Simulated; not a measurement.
**Kick test of a cell of YF₃**

It was reached by relaxing an invented guess, and it needn't be the stable form of this composition.

Computed with DFT PBE, scalar-relativistic, plane waves, PAW. Plane waves to 420 eV, a k mesh through Γ of 6×6×6 on the computed 8-atom cell and Gaussian smearing (0.02 eV); no spin polarisation.

The cell below (8 atoms, space group I4_1/amd (No. 141)) is relaxed within its symmetry.

```
Y F
1.0
    -4.25565    4.25565    2.19082
     4.25565   -4.25565    2.19082
     4.25565    4.25565   -2.19082
Y F
2 6
Direct
  0.00000 0.00000 0.00000
  0.75000 0.25000 0.50000
  0.50000 0.50000 0.00000
  0.87500 0.62500 0.75000
  0.87500 0.12500 0.25000
  0.87500 0.12500 0.75000
  0.37500 0.12500 0.25000
  0.25000 0.75000 0.50000
```

For the test it was strained at random (σ = 1.5 % a component), the atoms were moved at random (σ = 0.15 Å), and all was relaxed again on a coarse 4×4×4 mesh (in the run’s order of axes) with 0.10 eV smearing, with no symmetry imposed.

**Question.** Does it come back?

**Answer.** It doesn't return. The energy falls by 6 meV/atom on that mesh, the volume changes by -6.9 %, and the end has space group Fdd2 (No. 43) at a loose tolerance. Relaxed again on a 6×6×6 mesh with 0.02 eV smearing, the new structure lies 7 meV/atom below the first (mesh in the axes of the run's cell; the cell below is made exact in the group named). Space group Fdd2 (No. 43), orthorhombic, a = 4.231 Å, b = 12.140 Å, c = 11.228 Å. Around Y lie 6 F at 2.19–2.20 Å; F on a site of symmetry 2 is surrounded by 2 Y at 2.20 Å; F on a site of symmetry 1 has 2 Y at 2.19–2.20 Å.

```
Y F
1.0
     0.00000    6.06979    5.61385
     2.11545    0.00000    5.61385
     2.11545    6.06979    0.00000
Y F
2 6
Direct
  0.99604 0.99604 0.00396
  0.24604 0.24604 0.25396
  0.54909 0.54909 0.45091
  0.15179 0.54981 0.04579
  0.99739 0.20421 0.70019
  0.20421 0.99739 0.09821
  0.54981 0.15179 0.25261
  0.79909 0.79909 0.70091
```

Wall times with 8 atoms in the input, where recorded: PBE single point, 1.5 s; PBE cell relaxation (3 runs), 6.5 to 83 s each. They ran on 4 threads of Arm Neoverse V2. Launch command: `dft run input.yaml --threads 4 --pin off --max-ram 8192MiB --backend cpu --events-out ev --progress --plain --runs-dir out`. This isn't a like-for-like benchmark. The hosts were shared, so the times are rough. The program was a development build.
